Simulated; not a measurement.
Cu Kα1 powder pattern (kinematic, no thermal factors).
```tsv
2θ (°)	relative intensity
25.40	23
26.29	94
26.88	64
28.80	100
32.59	18
37.32	10
42.73	32
44.77	76
48.68	59
52.17	3
52.66	13
52.99	57
54.10	17
55.08	7
55.40	3
56.46	4
59.65	2
63.61	10
68.27	21
69.13	4
71.14	2
71.55	11
72.77	14
73.60	3
73.87	8
74.78	3
76.82	15
77.57	2
81.11	9
82.53	12
85.06	4
85.40	23
86.20	2
88.42	2
88.75	13
```

The pattern is computed from a structure relaxed with DFT PBE, scalar-relativistic, plane waves, PAW. No spin polarisation. Its elements are Al, As.

Q: Give the structure.

A: AlAs.
Space group P6_3mc (No. 186). a = 4.046 Å, b = 4.046 Å, c = 13.256 Å, α = 90.00°, β = 90.00°, γ = 120.00°
| atom | site | symmetry | x | y | z |
| --- | --- | --- | --- | --- | --- |
| Al | 2a | 3m. | 0.0000 | 0.0000 | 0.0937 |
| Al | 2b | 3m. | 0.3333 | 0.6667 | 0.3437 |
| As | 2a | 3m. | 0.0000 | 0.0000 | 0.4066 |
| As | 2b | 3m. | 0.3333 | 0.6667 | 0.1560 |

A pattern alone doesn't exclude other cells with like lines; this is the one computed.

It was reached by relaxing an invented guess, and it needn't be the stable form of this composition.

Wall time of the runs with 8 atoms in the input, where recorded: PBE cell relaxation, 16 s; PBE single point, 65 s. They ran on 4 threads of Arm Neoverse V1. The times give a sense of scale, and aren't a controlled comparison. The hosts were shared with other jobs. The program was a development build.
